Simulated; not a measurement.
An input:

```yaml
crystal:
  lattice:
    - [0.0, 3.0888588376, 3.0888588376]
    - [3.0888588376, 0.0, 3.0888588376]
    - [3.0888588376, 3.0888588376, 0.0]
  atoms:
    - { symbol: Al, position: [0.125, 0.125, 0.125] }
    - { symbol: Al, position: [0.875, 0.875, 0.875] }
hamiltonian:
  xc: rpbe
  pseudopotentials:
    kind: paw
    paw:
      Al: "pseudopotentials/Al.paw"
basis:
  ecutwfc: 420
  fft_grid_basis: typed
kpoints:
  mp_grid: { grid: [10, 10, 10], shift: [0, 0, 0] }
magnetization:
  spin_polarized: false
scf:
  occupations: { method: fermi_dirac, width: 0.1 }
  lower_state_search: "off"
output:
  stress: true
  write_density: true
  write_potential: true
  elf: true
  volumetric_format: npy
```

Output

```
Engine: dft, aarch64-unknown-linux-gnu
Pseudopotentials: kind: paw
Pseudopotential: Al, paw, valence charge 3, recommended cutoff 420 eV (normal) 
Functional definition: RPBE
  parameter kappa = 0.804
  parameter beta = 0.06672455060314922
  exchange = rpbe_x(kappa = kappa, mu = beta*pi^2/3)
  correlation = pbe_c(beta = beta)
Crystal: 2 atoms, lattice volume = 58.942 Å³
Basis set: ecut = 420 eV, 1139 PW (Γ)
Bands: 7, of which v1, the nominal top of the filled ones, is band 3 counted from 1 (2 counted from 0)
Symmetry: 48 space group operations
Space group: Fd-3m (ITA 227), of the structure as read, at distance tolerance 3.9e-5 Å
k-points: 47 of 1000
Non-local potential: Al, projectors of the file, l = 0: 2, l = 1: 2, l = 2: 1
PAW form: soft (Blöchl's): semilocal exchange-correlation on the pseudo side does not see the compensation charge
PAW frozen core: Al, regenerated for the run's functional, and the local potential with it (the file was generated under x = pbe(κ = 0.804, μ = 0.2195149727645171), c = pbe(β = 0.06672455060314922))
PAW one-centre angular grid: Al, 110 points (default); XC on 64 Gauss nodes
Initial density: superposition of atomic densities (neutral atoms: chi_scale 0, normalization atom), corrected by the library's trained network
Initial wavefunctions: pseudopotential atomic-orbital guess
Functional: x = rpbe, c = pbe(β = 0.06672455060314922)
SCF iter   1: F=—  HF=-1079.448727 eV  |F-HF|=—  |Δ(HF+E_count)|=         —  Δρ=1.40e-3  dr2=1.19e-3  ethr=1.77e-3  ⟨swp⟩=5.7  Hψ=3008  notcnv=0
SCF iter   2: F=—  HF=-1079.449503 eV  |F-HF|=—  |Δ(HF+E_count)|=   7.76e-4  Δρ=8.90e-4  dr2=5.12e-4  ethr=1.98e-5  ⟨swp⟩=2.0  Hψ=792  notcnv=0
SCF iter   3: F=—  HF=-1079.450139 eV  |F-HF|=—  |Δ(HF+E_count)|=   6.36e-4  Δρ=7.94e-5  dr2=7.76e-6  ethr=8.54e-6  ⟨swp⟩=2.0  Hψ=465  notcnv=0
SCF iter   4: F=—  HF=-1079.450154 eV  |F-HF|=—  |Δ(HF+E_count)|=   1.51e-5  Δρ=2.31e-5  dr2=4.56e-7  ethr=1.29e-7  ⟨swp⟩=2.1  Hψ=475  notcnv=0
iter 5 did not close the SCF: its close was put off for the readings that it lacked (scf_convergence_deferred on its scf_iter line)
SCF iter   5: F=-1079.450154 eV  HF=-1079.450154 eV  |F-HF|=3.06e-8  |Δ(HF+E_count)|=   5.35e-8  Δρ=6.94e-6  dr2=2.60e-8  ethr=7.59e-9  ⟨swp⟩=1.4  Hψ=357  notcnv=0
SCF iter   6: F=-1079.450154 eV  HF=-1079.450154 eV  |F-HF|=1.01e-10  |Δ(HF+E_count)|=   4.13e-8  Δρ=1.14e-6  dr2=1.03e-9  ethr=4.34e-10  ⟨swp⟩=5.4  Hψ=1582  notcnv=0
SCF 1 converged in 6 iterations: F = -1079.450154 eV  dr2 = 1.03e-9
SCF converged after 6 iterations
Free energy (F): -1079.450154 eV
Harris-Foulkes:  -1079.450154 eV  (|F-HF|=1.01e-10)
Internal energy: -1079.396996 eV  (E = F + TS)
E sigma→0 (E₀):  -1079.423575 eV
Entropy (-TS):   -0.053157 eV (-26.579 meV/atom)
Fermi energy:    2.435114 eV
--- Per-component energies (eV) ---
  E_band       = -3.659970
  E_kinetic    = 38.582485
  E_local      = -16.462068  (includes V_loc(G=0)·N_el)
  E_nonlocal   = 21.326621
  E_hartree    = 5.866548
  E_xc         = -75.518426
  E_vxc        = -51.980183  (∫ρ·V_xc dr)
  E_paw        = -940.152817  (= ΣΔE_a)
  E_vpaw       = -6.860036  (= ΣTr[D̂ρ^β])
  E_aug_tail   = -0.000003  (compensation charges beyond the density's cutoff)
  E_ewald      = -113.004814
  E_core_change = -0.034523  (= ΣΔE_core)
  E_smearing   = -0.053157  (= −TS)
  E_closure    = 0.000000  (closes the sum)
  Σ components = -1079.450154   (vs F -1079.450154, Δ=0.00e0)
--- Stress (GPa, compression-positive) ---
       -1.251519      -0.000000      -0.000000
        0.000000      -1.251519       0.000000
       -0.000000      -0.000000      -1.251519
  P = ⅓ Tr σ = -1.2515 GPa (-12.515 kbar)
--- Band table (eV; the first three rows and the last of 47) ---
  k-point 0: bands = ["-5.1405", "4.4154", "4.4154", "4.4154", "6.2549", "6.2549", "6.2549"]
  k-point 1: bands = ["-5.0363", "3.4652", "4.2452", "4.2452", "6.2811", "6.5013", "6.5013"]
  k-point 2: bands = ["-4.7284", "1.9549", "3.9314", "3.9314", "5.9900", "6.8994", "6.8994"]
  k-point 46: bands = ["-1.6995", "-1.6995", "1.2424", "1.2424", "6.8174", "6.8174", "8.8663"]
```

Timing: the RPBE equation of state behind this (2 atoms in its input) took 0.82 s (wall time) on 2 threads (processor not recorded). The program was a development build.
